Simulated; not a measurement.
Level of theory: DFT PBE, scalar-relativistic, plane waves, PAW. Settings: cutoff 420 eV, Γ-centred meshes spaced at most about 0.3 Å⁻¹, and about 0.25 Å⁻¹ or finer for metals (2π included), Gaussian smearing. No spin polarisation.

Temperature and zero-point effects are left out.

Task: Order these relaxed structures of Li2Y2Sn by energy, lowest first, with the energy over the lowest of them.
A.

```
CELL_PARAMETERS angstrom
4.45284 0.00000 0.00000
-2.22642 3.85627 0.00000
0.00000 0.00000 8.00095
ATOMIC_POSITIONS crystal
Li 0.66667 0.33333 0.50000
Li 0.66667 0.33333 0.00000
Y 0.33333 0.66667 0.74061
Y 0.33333 0.66667 0.25939
Sn 0.00000 0.00000 0.50000
```

B.

```
CELL_PARAMETERS angstrom
4.85938 0.00000 0.00000
-2.42969 4.20835 0.00000
0.00000 0.00000 6.18622
ATOMIC_POSITIONS crystal
Li 0.00000 0.00000 0.15030
Li 0.33333 0.66667 0.88281
Y 0.33333 0.66667 0.40248
Y 0.66667 0.33333 0.90519
Sn 0.00000 0.00000 0.65922
```

C.

```
CELL_PARAMETERS angstrom
2.26386 -7.64820 0.00000
2.26386 7.64820 0.00000
0.00000 0.00000 3.51698
ATOMIC_POSITIONS crystal
Li 0.79810 0.20190 0.00000
Li 0.20190 0.79810 0.00000
Y 0.38976 0.61025 0.50000
Y 0.61025 0.38976 0.50000
Sn 0.00000 0.00000 0.00000
```

Result: C (0 meV/atom), B (46 meV/atom), A (112 meV/atom). Forms: C Cmmm; B P3m1; A P-6m2. Counting all near atoms (those within 1.25 times the shortest distance at each site; a plus sign parts nearer from farther groups; a slash parts the counts of unlike sites): C has Li 2+7, Y 13, Sn 12; B has Li 11, Y 8/3+6, Sn 11; A has Li 6+2/3+6, Y 9+1, Sn 3+6. All come from invented guesses. The lowest form computed isn't among them: it has space group P4/mbm (No. 127), 23.4 Å³/atom and lies 55 meV/atom below the best shown.

Cells relaxed within their symmetry can be saddle points. Some types were kept out of the candidates beforehand, so the set may lack a known form.
